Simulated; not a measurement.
input.yaml

```yaml
crystal:
  lattice:
    - [3.8031467084, 0.0, 0.0]
    - [-1.9015733542, 3.2936216638, 0.0]
    - [0.0, 0.0, 6.1036131995]
  atoms:
    - { symbol: Tb, position: [0.3333333333, 0.6666666667, 0.25], spin: 5.835 }
    - { symbol: Tb, position: [0.6666666667, 0.3333333333, 0.75], spin: 5.835 }
hamiltonian:
  xc: blyp
  pseudopotentials:
    kind: paw
    paw:
      Tb: "pseudopotentials/Tb.paw"
basis:
  ecutwfc: 420
  fft_grid_basis: typed
kpoints:
  mp_grid: { grid: [13, 13, 7], shift: [0, 0, 0] }
magnetization:
  spin_polarized: true
scf:
  occupations: { method: fermi_dirac, width: 0.05 }
output:
  stress: true
```

and its output:

```
Warning: where this run starts from atoms, the 4f shell of Tb (site 0, from 0) starts with a moment of 5.55 μB, by Hund's first rule and in the place of the 5.84 μB that the deck gives it, the electrons of either spin spread evenly over its orbitals. The first iterations hold it so, then one of them chooses the order of the orbitals in the run's own bands; that SCF has its whole band count from the start. From atoms the spins of two such shells start parallel, and a state with them opposed can lie lower; the other sense is tried behind the close alone, where the run goes by scf.lower_state_search: standard or full and nothing bars that. To start from spheres of the given moment, with no order chosen, type scf.initial_density.shell_occupations: []
Warning: where this run starts from atoms, the 4f shell of Tb (site 1, from 0) starts with a moment of 5.55 μB, by Hund's first rule and in the place of the 5.84 μB that the deck gives it, the electrons of either spin spread evenly over its orbitals. The first iterations hold it so, then one of them chooses the order of the orbitals in the run's own bands; that SCF has its whole band count from the start. From atoms the spins of two such shells start parallel, and a state with them opposed can lie lower; the other sense is tried behind the close alone, where the run goes by scf.lower_state_search: standard or full and nothing bars that. To start from spheres of the given moment, with no order chosen, type scf.initial_density.shell_occupations: []
Engine: dft, aarch64-unknown-linux-gnu
Pseudopotentials: kind: paw
Pseudopotential: Tb, paw, valence charge 19, recommended cutoff 420 eV (normal) 
Functional definition: BLYP
  parameter beta = 0.0042
  parameter a = 0.04918
  parameter b = 0.132
  parameter c = 0.2533
  parameter d = 0.349
  exchange = b88_x(beta = beta)
  correlation = lyp_c(a = a, b = b, c = c, d = d)
Crystal: 2 atoms, lattice volume = 76.455 Å³
Basis set: ecut = 420 eV, 1485 PW (Γ), exchange–correlation on 54×54×90 points (8 copies of the dense FFT grid, shifted against one another)
Bands: 30, of which v1, the nominal top of the filled ones, is band 19 counted from 1 (18 counted from 0)
Symmetry: 24 space group operations
Space group: P63/mmc (ITA 194), of the structure as read, at distance tolerance 4.2e-5 Å
Magnetic group: BNS 194.263 (UNI 1493), of the structure as read, at distance tolerance 4.2e-5 Å
k-points: 84 of 1183
Non-local potential: Tb, projectors of the file, l = 0: 3, l = 1: 2, l = 2: 2, l = 3: 3
PAW form: soft (Blöchl's): semilocal exchange-correlation on the pseudo side does not see the compensation charge
PAW frozen core: Tb, regenerated for the run's functional, and the local potential with it (the file was generated under x = pbe(κ = 0.804, μ = 0.2195149727645171), c = pbe(β = 0.06672455060314922))
PAW one-centre angular grid: Tb, 590 points (default); XC on 64 Gauss nodes
Initial density: superposition of atomic densities (chi_scale 0.1, normalization cell)
Initial wavefunctions: pseudopotential atomic-orbital guess
Functional: x = b88, c = lyp
SCF iter   1: F=—  HF=-19931.481640 eV  |F-HF|=—  |Δ(HF+E_count)|=         —  Δρ=2.30e-2 (↑5.54e-3 ↓2.30e-2)  dr2=2.57e-1  dr2_m=1.29e-1  M=11.498 μB ∫|m|=11.498 μB  β_m=0.30  ethr=3.10e-3  ⟨swp⟩=5.1  Hψ=18437  notcnv=0  defer=7
spin=Collinear: Kerker preconditioning applied to the charge; magnetization (m = ρ↑ − ρ↓) channel mixes plain (no charge-response kernel on spin).
...
SCF iter  12: F=—  HF=-19930.508306 eV  |F-HF|=—  |Δ(HF+E_count)|=   9.20e-4  Δρ=3.07e-4 (↑1.97e-4 ↓3.07e-4)  dr2=1.79e-5  dr2_m=3.91e-5  M=11.922 μB ∫|m|=11.922 μB  β_m=0.95  ethr=1.06e-6  ⟨swp⟩=2.0  Hψ=13961  notcnv=0  defer=24
SCF iter  13: F=—  HF=-19930.508513 eV  |F-HF|=—  |Δ(HF+E_count)|=   2.06e-4  Δρ=1.67e-4 (↑7.28e-5 ↓1.67e-4)  dr2=1.86e-5  dr2_m=4.05e-6  M=11.948 μB ∫|m|=11.948 μB  β_m=0.98  ethr=4.70e-8  ⟨swp⟩=3.3  Hψ=17702  notcnv=0  defer=24
SCF iter  14: F=—  HF=-19930.508556 eV  |F-HF|=—  |Δ(HF+E_count)|=   4.33e-5  Δρ=7.36e-5 (↑2.99e-5 ↓7.36e-5)  dr2=1.11e-6  dr2_m=1.28e-6  M=11.950 μB ∫|m|=11.950 μB  β_m=0.99  ethr=4.70e-8  ⟨swp⟩=2.0  Hψ=12875  notcnv=0  defer=24
SCF iter  15: F=—  HF=-19930.508577 eV  |F-HF|=—  |Δ(HF+E_count)|=   2.12e-5  Δρ=4.38e-5 (↑5.43e-6 ↓4.38e-5)  dr2=1.36e-6  dr2_m=3.10e-7  M=11.962 μB ∫|m|=11.962 μB  β_m=0.99  ethr=2.92e-9  ⟨swp⟩=3.5  Hψ=18391  notcnv=0  defer=24
SCF iter  16: F=—  HF=-19930.508580 eV  |F-HF|=—  |Δ(HF+E_count)|=   3.36e-6  Δρ=6.12e-6 (↑3.61e-6 ↓6.12e-6)  dr2=6.45e-8  dr2_m=6.34e-9  M=11.959 μB ∫|m|=11.959 μB  β_m=1.00  ethr=2.92e-9  ⟨swp⟩=3.1  Hψ=15164  notcnv=0  defer=24
SCF iter  17: F=-19930.508581 eV  HF=-19930.508581 eV  |F-HF|=1.62e-8  |Δ(HF+E_count)|=   1.35e-7  Δρ=6.99e-6 (↑1.36e-6 ↓6.99e-6)  dr2=2.59e-8  dr2_m=9.67e-9  M=11.960 μB ∫|m|=11.960 μB  ethr=1.70e-10  ⟨swp⟩=4.4  Hψ=35897  notcnv=0
SCF 2 converged in 17 iterations: F = -19930.508581 eV  dr2 = 2.59e-8
SCF converged after 17 iterations
Magnetization: 11.9601 μB (24.9800 up, 13.0200 down)
Absolute magnetization: 11.9601 μB (∫|ρ↑−ρ↓|, with the PAW one-centre terms)
Spin contamination: 0.0878 ħ² per cell (⟨S²⟩ above its minimum at these occupations)
Per-site moments (μB) at R_I (Å): [(5.873852378407377, 1.5508481474487), (5.873852378407379, 1.5508481474487)]
Free energy (F): -19930.508581 eV
Harris-Foulkes:  -19930.508581 eV  (|F-HF|=1.62e-8)
Internal energy: -19930.417834 eV  (E = F + TS)
E sigma→0 (E₀):  -19930.463207 eV
Entropy (-TS):   -0.090747 eV (-45.373 meV/atom)
Fermi energy:    10.533467 eV
--- Per-component energies (eV) ---
  E_band       = -103.162188
  E_kinetic    = 694.181710
  E_local      = -6136.307758  (includes V_loc(G=0)·N_el)
  E_nonlocal   = 1342.553780
  E_hartree    = 2482.365395
  E_xc         = -366.695210
  E_vxc        = -394.620504  (∫ρ·V_xc dr)
  E_paw        = -13490.181758  (= ΣΔE_a)
  E_vpaw       = -573.714772  (= ΣTr[D̂ρ^β])
  E_aug_tail   = -0.000010  (compensation charges beyond the density's cutoff)
  E_ewald      = -4456.583527
  E_core_change = 0.249543  (= ΣΔE_core)
  E_smearing   = -0.090747  (= −TS)
  E_closure    = 0.000000  (closes the sum)
  Σ components = -19930.508581   (vs F -19930.508581, Δ=0.00e0)
--- Stress (GPa, compression-positive) ---
       -2.214451       0.000000      -0.000000
        0.000000      -2.214451       0.000000
       -0.000000       0.000000      -2.160979
  P = ⅓ Tr σ = -2.1966 GPa (-21.966 kbar)
--- Band table (eV; the first three rows and the last of 252) ---
  k-point 0 ↑: bands = ["-35.6496", "-35.6194", "-12.5685", "-12.2150", "-12.2150", "-12.1538", "-12.1538", "-12.1482", "5.9239", "6.4978", "6.4978", "6.5114", "6.5114", "6.6196", "6.6196", "6.6603", "6.6603", "6.7041", "6.7077", "6.7894", "6.8095", "7.3506", "7.3968", "8.6204", "11.3446", "12.1232", "12.1232", "12.2642", "12.6311", "12.6311"]
  k-point 1 ↑: bands = ["-35.6481", "-35.6209", "-12.5486", "-12.2120", "-12.2120", "-12.1700", "-12.1569", "-12.1569", "6.0447", "6.4956", "6.4956", "6.5119", "6.5119", "6.6220", "6.6220", "6.6606", "6.6606", "6.7043", "6.7075", "6.7854", "6.8136", "7.3486", "7.3971", "8.5076", "11.2370", "12.0594", "12.0594", "12.1551", "12.5406", "12.5406"]
  k-point 2 ↑: bands = ["-35.6440", "-35.6251", "-12.4924", "-12.2305", "-12.2036", "-12.2036", "-12.1654", "-12.1654", "6.3927", "6.4917", "6.4917", "6.5120", "6.5120", "6.6281", "6.6281", "6.6604", "6.6604", "6.7048", "6.7070", "6.7796", "6.8199", "7.3444", "7.3974", "8.1398", "11.1239", "11.8709", "11.9837", "11.9837", "12.3355", "12.3355"]
  k-point 125 ↓: bands = ["-33.1710", "-33.1702", "-10.7335", "-10.7305", "-10.6310", "-10.5988", "-10.4249", "-10.4167", "10.1837", "10.2179", "10.3553", "10.3798", "10.5179", "10.5673", "10.6311", "10.6471", "10.9479", "10.9873", "11.0680", "11.1693", "11.2504", "11.2550", "11.2757", "11.3232", "11.3743", "11.4080", "11.5878", "11.6957", "13.5079", "13.9674"]
```

The f occupation was not exhaustively searched.

Cost: the BLYP equation of state behind this (2 atoms in its input) needed 2 min of wall time on 4 threads (processor not recorded). The program was a development build.
